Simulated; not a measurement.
The guess for Ti3Al3Cu2 was proposed by analogy with related compounds (P4/mmm, No. 123). Its size is a guess.

```
CELL_PARAMETERS angstrom
2.75000 0.00000 0.00000
0.00000 2.75000 0.00000
0.00000 0.00000 14.50000
ATOMIC_POSITIONS crystal
Ti 0.00000 0.00000 0.50000
Ti 0.50000 0.50000 0.87500
Ti 0.50000 0.50000 0.12500
Al 0.00000 0.00000 0.25000
Al 0.00000 0.00000 0.75000
Al 0.00000 0.00000 0.00000
Cu 0.50000 0.50000 0.62500
Cu 0.50000 0.50000 0.37500
```

Computed with an electronic-structure code, DFT PBE, scalar-relativistic, plane waves, PAW. Cutoff 420 eV, Gaussian smearing, Γ-centred meshes. Cell and atoms relax first on a coarse mesh, the cell is then made exact in the group found at 0.06 to 0.08 Å, and last on a converged mesh; the steps can't lower the symmetry of their start. A test start found moments, so the last steps have collinear spin.

A guess keeps its type if space group and coordination stay and the shape of the cell changes little (axis ratios within about 15 %, angles within 6°); the volume may change.

**Question.** Does it keep its structure type, or change into something else?

**Answer.** It keeps its type. The symmetry stays P4/mmm (No. 123). The volume per atom grows by 9.7 %, from 13.7 to 15.0 Å³. The shortest distance goes from 2.66 Å (Al–Cu, Ti–Al and Ti–Cu) to 2.56 Å (Al–Cu). The ratio c/a of the conventional cell changes by a factor of 0.97. Counting neighbours within 15 % of an atom's shortest distance, the start has Al 12, Cu 12, Ti 12 and the end Al 12, Cu 12, Ti 12.

Energies over the elements count from the elements' standard structures at the same level, with no fitted energy shifts.

**Question.** At what energy does it end?

**Answer.** −0.32 eV/atom. It lies below the elements, which doesn't yet make it stable against other compounds or structures.

The last run used collinear spin, a 12×12×2 mesh (in the run's order of axes) for its 8-atom cell and Gaussian smearing of 0.10 eV. Another magnetic order may lie lower. A later test with randomly moved atoms came back to the same energy, though modes that don't fit the test's cell weren't probed.

Wall time of the runs with 8 atoms in the input, where recorded: PBE single point, 25 s; PBE cell relaxation (2 runs), 33 s to 3.9 min each. They ran on one thread of Intel Xeon Platinum 8375C (Ice Lake). Launch command: `dft run input.yaml --threads 1 --pin off --max-ram 2560MiB --backend cpu --events-out ev --progress --plain --runs-dir out`. This isn't a like-for-like benchmark. The hosts were shared with other jobs. The program was a development build.
